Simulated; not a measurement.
Input and output of a band-structure calculation on ZrSn3O8 on the sites of the cubic fluorite structure (relaxed group Cmmm) (PBE). The geometry is the r2SCAN minimum.

```yaml
crystal:
  lattice:
    - [3.6304667185, -5.0772064117, 0.0]
    - [3.6304667185, 5.0772064117, 0.0]
    - [0.0, 0.0, 3.5502181843]
  atoms:
    - { symbol: Zr, position: [0.0, 0.0, 0.0] }
    - { symbol: O, position: [0.3746876954, 0.6253123046, 0.5] }
    - { symbol: O, position: [0.1264206722, 0.8735793278, 0.5] }
    - { symbol: Sn, position: [0.5, 0.0, 0.5] }
    - { symbol: O, position: [0.873703335, 0.6236569348, 0.0] }
    - { symbol: O, position: [0.6236569348, 0.873703335, 0.0] }
    - { symbol: Sn, position: [0.0, 0.5, 0.5] }
    - { symbol: O, position: [0.3763430652, 0.126296665, 0.0] }
    - { symbol: O, position: [0.126296665, 0.3763430652, 0.0] }
    - { symbol: Sn, position: [0.5, 0.5, 0.0] }
    - { symbol: O, position: [0.8735793278, 0.1264206722, 0.5] }
    - { symbol: O, position: [0.6253123046, 0.3746876954, 0.5] }
kpoints:
  mp_grid: { grid: [4, 4, 8] }
  band_path:
    path:
      - [[0.0, 0.0, 0.0], [-0.5, 0.5, 0.0], [-0.377824849081, 0.622175150919, 0.0]]
      - [[0.377824849081, 0.377824849081, 0.0], [0.0, 0.0, 0.0], [0.0, 0.0, 0.5], [0.377824849081, 0.377824849081, 0.5]]
      - [[-0.377824849081, 0.622175150919, 0.5], [-0.5, 0.5, 0.5], [-0.5, 0.5, 0.0]]
      - [[0.0, 0.0, 0.0], [3.425072022599e-17, 0.5, 0.0], [3.425072022599e-17, 0.5, 0.5], [0.0, 0.0, 0.5], [-0.5, 0.5, 0.5]]
    npoints: 10
hamiltonian:
  xc: pbe
scf:
  occupations: { method: fermi_dirac, width: 0.02 }
  n_extra_bands: 7
output:
  forces: true
  stress: true
  eigenvalues: true
```

In the abridged output below, numbers in square brackets stand for lines, or ends of lines, that were taken out.
```
Functional definition: PBE
  parameter kappa = 0.804
  parameter beta = 0.06672455060314922
  exchange = pbe_x(kappa = kappa, mu = beta*pi^2/3)
  correlation = pbe_c(beta = beta)
Crystal: 12 atoms, lattice volume = 130.880 Å³
Basis set: ecut = 420 eV, 2531 PW (Γ)
Bands: 58, of which v1, the nominal top of the filled ones, is band 51 counted from 1 (50 counted from 0)
Symmetry: 8 space group operations
Space group: Cmmm (ITA 65)
k-points: 35 of 128
SCF 1 converged in 9 iterations: F = -26798.165342 eV  dr2 = 1.35e-8
SCF converged after 9 iterations
Free energy (F): -26798.165342 eV
[1]
--- Forces (eV/Å), atoms counted from 1 ---
[2]
--- Stress (GPa, compression-positive) ---
        7.962724       0.000000       0.000000
        0.000000       7.909202       0.000000
        0.000000       0.000000       7.923730
  P = ⅓ Tr σ = 7.9319 GPa (79.319 kbar)
--- Band table (eV; the first three rows and the last of 35) ---
[3]
```

The rows of the band table are 0: (0, 0, 0) = Γ, 1: (0, 0, 1/8), 2: (0, 0, 1/4), 34: (-1/2, -1/2, -1/2) = T.

Q: Fill in the blanks. They hold the Fermi energy and the band table, the forces.

A:
```
[1]
Fermi energy:    12.373047 eV
[2]
  atom   1  Zr      0.00000      0.00000      0.00000
  atom   2  O       0.00000      0.03528      0.00000
  atom   3  O       0.00000      0.17921      0.00000
  atom   4  Sn      0.00000      0.00000      0.00000
  atom   5  O       0.12645      0.10677      0.00000
  atom   6  O       0.12645    -0.10677      0.00000
  atom   7  Sn      0.00000      0.00000      0.00000
  atom   8  O     -0.12645      0.10677      0.00000
  atom   9  O     -0.12645    -0.10677      0.00000
  atom  10  Sn      0.00000      0.00000      0.00000
  atom  11  O       0.00000    -0.17921      0.00000
  atom  12  O       0.00000    -0.03528      0.00000
[3]
  k-point 0: bands = […, 10.7662, 10.8172, 10.8685, 11.4414, 11.4694, 11.7370, 12.9014, 14.7369, 16.0797, 16.7225, …]
  k-point 1: bands = […, 10.2485, 10.6910, 10.7205, 11.2610, 11.3165, 11.7198, 13.5084, 14.9967, 16.0096, 16.6669, …]
  k-point 2: bands = […, 10.7934, 10.8538, 10.9113, 10.9982, 11.0571, 11.6613, 14.6058, 15.4601, 15.8428, 16.5305, …]
  k-point 34: bands = […, 11.1553, 11.3364, 11.4562, 11.6414, 11.7247, 11.7516, 13.6560, 15.3288, 16.7698, 16.9607, …]
```
Only the leading digits can be foreseen; the rest is this run's record.

It took 30 s on 1 × NVIDIA H100 80GB HBM3 with 2 threads of AMD EPYC 7R13 Processor (Zen 3), on a shared host, load about 0.7 per core; peak host memory 1.2 GiB.

Computed, not measured; no magnetism was allowed, and whether the structure is a known phase isn't checked.

Spin-orbit coupling is left out, which matters wherever the heavy atoms make up the band edges.
